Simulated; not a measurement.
A band-structure calculation of a free-standing Janus 1T monolayer of PtSSe with a PAW code, at the level PBE. The geometry is the r2SCAN minimum.

```yaml
crystal:
  lattice:
    - [3.61956372, 0.0, 0.0]
    - [-1.80978186, 3.1346341321, 0.0]
    - [0.0, 0.0, 29.8735123864]
  atoms:
    - { symbol: Pt, position: [0.0, 0.0, 0.3026626539] }
    - { symbol: S, position: [0.3333333333, 0.6666666667, 0.343450373] }
    - { symbol: Se, position: [0.6666666667, 0.3333333333, 0.2576976684] }
  periodic: [true, true, false]
kpoints:
  mp_grid: { grid: [12, 12, 1] }
  band_path:
    path:
      - [0, 0, 0]
      - [0.5, 0, 0]
      - [0.3333333333333, 0.3333333333333, 0]
      - [0, 0, 0]
    npoints: 10
hamiltonian:
  xc: pbe
scf:
  occupations: { method: fermi_dirac, width: 0.02 }
  n_extra_bands: 4
output:
  forces: true
  stress: true
  eigenvalues: true
```

In the abridged output below, numbers in square brackets stand for lines, or ends of lines, that were taken out.
```
Functional definition: PBE
Crystal: 3 atoms, lattice volume = 338.945 Å³
Basis set: ecut = 420 eV, 6567 PW (Γ)
Bands: 24, of which v1, the nominal top of the filled ones, is band 20 counted from 1 (19 counted from 0)
Symmetry: 6 space group operations
Space group: P3m1 (ITA 156)
k-points: 19 of 144 (time reversal used)
SCF 1 converged in 8 iterations: F = -18895.242489 eV  dr2 = 5.86e-8
NSCF: frozen V_eff on 31 k-points
Free energy (F): -18895.242489 eV
[1]
--- Per-component energies (eV) ---
  E_band       = -1330.640786
  E_kinetic    = 861.707874
  E_local      = -84816.158690
  E_nonlocal   = -367.994569
  E_hartree    = 41777.489480
  E_xc         = -462.815293
  E_vxc        = -488.058024
  E_paw        = -11965.667327
  E_vpaw       = -75.089812
  E_ewald      = 36078.196427
--- Forces (eV/Å), atoms counted from 1 ---
[2]
--- 2D stress c σ (N/m, compression-positive) ---
[3]
--- Band table (eV; the first three rows and the last of 19) ---
[4]
```

The rows of the band table are 0: (0, 0, 0) = Γ, 1: (0, 0.083, 0), 2: (0, 1/6, 0), 18: (1/3, 1/3, 0) = K.

Question: Give the withheld lines. They hold the forces, the Fermi energy and the band table, the stress.

Answer:
```
[1]
Fermi energy:    -5.186246 eV
[2]
  atom   1  Pt      0.00000      0.00000      0.10027
  atom   2  S       0.00000      0.00000      0.10467
  atom   3  Se      0.00000      0.00000    -0.20495
[3]
        1.594786       0.000000       0.000000
        0.000000       1.594786       0.000000
        0.000000       0.000000       0.000000
  P = ½ c Tr σ = 1.5948 N/m
[4]
  k-point 0: bands = […, -8.8860, -8.8860, -7.1816, -6.5867, -6.0918, -6.0918, -2.8592, -2.8592, -1.1942, -0.3547]
  k-point 1: bands = […, -9.0031, -8.9485, -7.4008, -6.5687, -6.0698, -6.0206, -3.3343, -2.9780, -0.9965, -0.1767]
  k-point 2: bands = […, -9.4136, -9.0751, -7.8655, -6.4067, -6.0981, -5.9935, -4.1398, -3.1971, -0.5518, 0.2135]
  k-point 18: bands = […, -9.5868, -9.3432, -8.6451, -8.1691, -6.9690, -6.7185, -4.2676, -3.7872, 0.4278, 2.4268]
```
The trailing digits, and the zero of the energies, depend on the potentials and thresholds.

PBE gives an indirect gap of 1.56 eV, from K–Γ (0.60 of the way from K) to Γ–M (0.50 of the way from Γ); the least direct gap is 1.68 eV at Γ–M (0.40 of the way from Γ). Edges are sought over the mesh and the listed points. The mean in-plane stress at these positions is +1.59 N/m, compression counted positive. The largest force is 0.20 eV/Å.

Command: `dft run input.yaml --threads 2 --pin off --max-ram 20275MiB --backend cpu --events-out ev --progress --plain --runs-dir out`. Wall time 11 s on 2 threads of AMD EPYC 7R13 Processor (Zen 3), with other jobs on the host, load about 2.3 per core; peak host memory 0.77 GiB.

The cell comes from a prototype generator: it can be a known phase or a hypothetical one. Spin polarisation is off.

Spin-orbit coupling is left out, which matters wherever the heavy atoms make up the band edges.
